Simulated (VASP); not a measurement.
RbCl (rocksalt), r²SCAN single-point calculation: VASP's output and the unnamed code's

POSCAR

```
Rb Cl
 1.0000000000000000
    -0.0000000000000000    3.3058128185602906    3.3058128185602906
     3.3058128185602906   -0.0000000000000000    3.3058128185602906
     3.3058128185602906    3.3058128185602906   -0.0000000000000000
 Rb  Cl
   1   1
Cartesian
  0.0000000000000000  0.0000000000000000 -0.0000000000000000
  3.3058128185602906  3.3058128185602906  3.3058128185602906
```

VASP ran with the recommended PBE PAW datasets (16 valence electrons in the cell).

From OUTCAR

```
k-points           NKPTS =     16   k-points in BZ     NKDIM =     16   number of bands    NBANDS=     15

   NELECT =      16.0000    total number of electrons

   dimension x,y,z NGX =    36 NGY =   36 NGZ =   36
   dimension x,y,z NGXF=    72 NGYF=   72 NGZF=   72

  energy-cutoff  :      520.00
  volume of cell :       72.25
      direct lattice vectors                 reciprocal lattice vectors
     0.000000000  3.305812819  3.305812819    -0.151248733  0.151248733  0.151248733
     3.305812819  0.000000000  3.305812819     0.151248733 -0.151248733  0.151248733
     3.305812819  3.305812819  0.000000000     0.151248733  0.151248733 -0.151248733

 k-points in reciprocal lattice and weights: KPOINTS created by Atomic Simulation Env
   0.00000000  0.00000000  0.00000000       0.005
   0.16666667  0.00000000  0.00000000       0.037
   0.33333333  0.00000000  0.00000000       0.037
   0.50000000  0.00000000  0.00000000       0.019
   0.16666667  0.16666667  0.00000000       0.028
   0.33333333  0.16666667  0.00000000       0.111
   0.50000000  0.16666667  0.00000000       0.111
  -0.33333333  0.16666667  0.00000000       0.111
   ...

 E-fermi :  -2.3021

 k-point     1 :       0.0000    0.0000    0.0000
  band No.  band energies     occupation
      1     -27.0185      2.00000
      2     -14.8817      2.00000
      3     -10.5214      2.00000
      4     -10.5214      2.00000
      5     -10.5214      2.00000
      6      -2.3473      2.00000
      7      -2.3473      2.00000
      8      -2.3473      2.00000
      9       3.2091      0.00000
     10       6.2588      0.00000
     11       6.2588      0.00000
     12       6.2588      0.00000
     13       7.4216      0.00000
     14       7.4216      0.00000
     15      10.0070      0.00000

 k-point     2 :       0.1667    0.0000    0.0000
  band No.  band energies     occupation
      1     -27.0147      2.00000
      2     -14.8956      2.00000
      3     -10.5240      2.00000
      4     -10.5240      2.00000
      5     -10.5151      2.00000
      6      -2.5883      2.00000
      7      -2.4317      2.00000
      8      -2.4317      2.00000
      9       3.8170      0.00000
     10       6.0236      0.00000
     11       6.6123      0.00000
     12       6.6123      0.00000
     13       7.8304      0.00000
     14       7.8304      0.00000
     15      11.1466      0.00000

 k-point     3 :       0.3333    0.0000    0.0000
  band No.  band energies     occupation
      1     -27.0070      2.00000
      2     -14.9233      2.00000
      3     -10.5292      2.00000
      4     -10.5292      2.00000
      5     -10.5031      2.00000
      6      -2.9955      2.00000
      7      -2.5920      2.00000
      8      -2.5920      2.00000
      9       5.1183      0.00000
     10       5.9603      0.00000
     11       7.5921      0.00000
     12       7.5921      0.00000
     13       8.8623      0.00000
     14       8.8623      0.00000
     15      11.2821      0.00000

 k-point     4 :       0.5000    0.0000    0.0000
  band No.  band energies     occupation
      1     -27.0032      2.00000
      2     -14.9369      2.00000
      3     -10.5318      2.00000
      4     -10.5318      2.00000
      5     -10.4972      2.00000
      6      -3.1735      2.00000
      7      -2.6684      2.00000
      8      -2.6684      2.00000
      9       5.8285      0.00000
     10       6.1378      0.00000
     11       8.5092      0.00000
     12       8.5092      0.00000
     13       9.6860      0.00000
     14       9.6860      0.00000
     15      10.5866      0.00000

 k-point     5 :       0.1667    0.1667    0.0000
  band No.  band energies     occupation
      1     -27.0135      2.00000
      2     -14.8930      2.00000
      3     -10.5450      2.00000
      4     -10.5450      2.00000
      5     -10.5002      2.00000
      6      -2.7027      2.00000
      7      -2.3862      2.00000
      8      -2.3862      2.00000
      9       3.9327      0.00000
     10       5.5382      0.00000
     11       6.9812      0.00000
     12       6.9812      0.00000
     13       7.6573      0.00000
     14       8.1878      0.00000
     15      11.4304      0.00000

 k-point     6 :       0.3333    0.1667    0.0000
  band No.  band energies     occupation
      1     -27.0072      2.00000
      2     -14.9013      2.00000
      3     -10.5596      2.00000
      4     -10.5571      2.00000
      5     -10.5278      2.00000
      6      -2.8997      2.00000
      7      -2.5247      2.00000
      8      -2.4808      2.00000
      9       4.9150      0.00000
     10       5.3389      0.00000
     11       7.7363      0.00000
     12       7.9439      0.00000
     13       8.2537      0.00000
     14       8.8348      0.00000
     15      11.3161      0.00000

 ...

  Total        0.0094733      0.0094733      0.0094733      0.0000000      0.0000000      0.0000000
  in kB        0.2100623      0.2100623      0.2100623      0.0000000      0.0000000      0.0000000
  external PRESSURE =       0.2100623 kB  Pullay stress =       0.0000000 kB

 POSITION                                       TOTAL-FORCE (eV/Angst)
 -----------------------------------------------------------------------------------
      0.00000      0.00000      0.00000        -0.000000     -0.000000     -0.000000
      3.30581      3.30581      3.30581         0.000000      0.000000      0.000000
 -----------------------------------------------------------------------------------
    total drift:                                0.000000      0.000000      0.000000

  FREE ENERGIE OF THE ION-ELECTRON SYSTEM (eV)
  ---------------------------------------------------
  free  energy   TOTEN  =       -24.3853476292 eV

  energy  without entropy=      -24.3853476292  energy(sigma->0) =      -24.38534763
```

The two codes use different PAW datasets and cutoffs. VASP's cell holds 16 valence electrons and the unnamed code's 16. The unnamed code's stress includes a Pulay correction; VASP's doesn't.

**Question.** What does the unnamed code give for the same cell and level of theory?

**Answer.** gap between bands v and c 5.56 eV; least direct gap 5.56 eV; pressure 0.0 GPa.

The unnamed code printed

```
SCF 1 converged in 6 iterations: F = -4365.964710 eV  dr2 = 4.85e-9
  greatest PAW one-centre occupation: 0.973 electrons in one spin orbital (limit 2), on the Rb atom at site 0 (counted from 0), in its partial waves of l = 0
NSCF: frozen V_eff on 6 k-points
SCF converged after 6 iterations
Free energy (F): -4365.964710 eV
Harris-Foulkes:  -4365.964710 eV  (|F-HF|=3.75e-9)
Internal energy: -4365.964710 eV  (E = F + TS)
E sigma→0 (E₀):  -4365.964710 eV
Fermi energy:    0.493514 eV
--- Per-component energies (eV) ---
  E_band       = -117.910939
  E_kinetic    = 354.852877
  E_local      = -813.716354  (includes V_loc(G=0)·N_el)
  E_nonlocal   = 200.379884
  E_hartree    = 222.531918
  E_xc         = -229.803227
  E_vxc        = -287.219304  (∫ρ·V_xc dr)
  E_paw        = -3301.347329  (= ΣΔE_a)
  E_vpaw       = -32.835438  (= ΣTr[D̂ρ^β])
  E_aug_tail   = 0.000036  (compensation charges beyond the density's cutoff)
  E_vtau       = 15.564765  (kinetic-family band-sum trace: ∫τ·v_τ [+ j·A + Jᵃ·Aᵃ] dr)
  E_ewald      = -798.579180
  E_core_change = -0.283334  (= ΣΔE_core)
  E_smearing   = -0.000000  (= −TS)
  E_closure    = 0.000000  (closes the sum)
  Σ components = -4365.964710   (vs F -4365.964710, Δ=0.00e0)
--- Forces (eV/Å), atoms counted from 1 ---
  atom   1  Rb    -0.00000000    -0.00000000    -0.00000000
  atom   2  Cl     0.00000000    -0.00000000     0.00000000
  max |Σ_I F_I| component: 2.12e-29 eV/Å
--- Stress (GPa, compression-positive) ---
        0.024042       0.000000      -0.000000
        0.000000       0.024042       0.000000
       -0.000000       0.000000       0.024042
  P = ⅓ Tr σ = 0.0240 GPa (0.240 kbar)
--- Band table (eV; the first three rows and the last of 16) ---
  k-point 0: bands = ["-24.2110", "-12.0317", "-7.6961", "-7.6961", "-7.6961", "0.4935", "0.4935", "0.4935", "6.0496", "9.0867", "9.0867", "9.0867"]
  k-point 1: bands = ["-24.2072", "-12.0458", "-7.6988", "-7.6988", "-7.6896", "0.2529", "0.4097", "0.4097", "6.6583", "8.8532", "9.4385", "9.4385"]
  k-point 2: bands = ["-24.1996", "-12.0737", "-7.7039", "-7.7039", "-7.6770", "-0.1538", "0.2504", "0.2504", "7.9604", "8.7950", "10.4163", "10.4163"]
  k-point 15: bands = ["-24.1914", "-12.0084", "-7.9016", "-7.8280", "-7.7111", "0.1520", "0.2055", "0.3147", "7.8619", "9.5148", "10.0799", "11.1632"]
```

A run of the r2SCAN single point behind this (2 atoms in its input) needed 57 s (wall time) on one MPI rank of Intel Xeon Platinum 8488C. Launch command: `mpirun -np 1 vasp_std`. The host was shared with other jobs, which can slow a run.
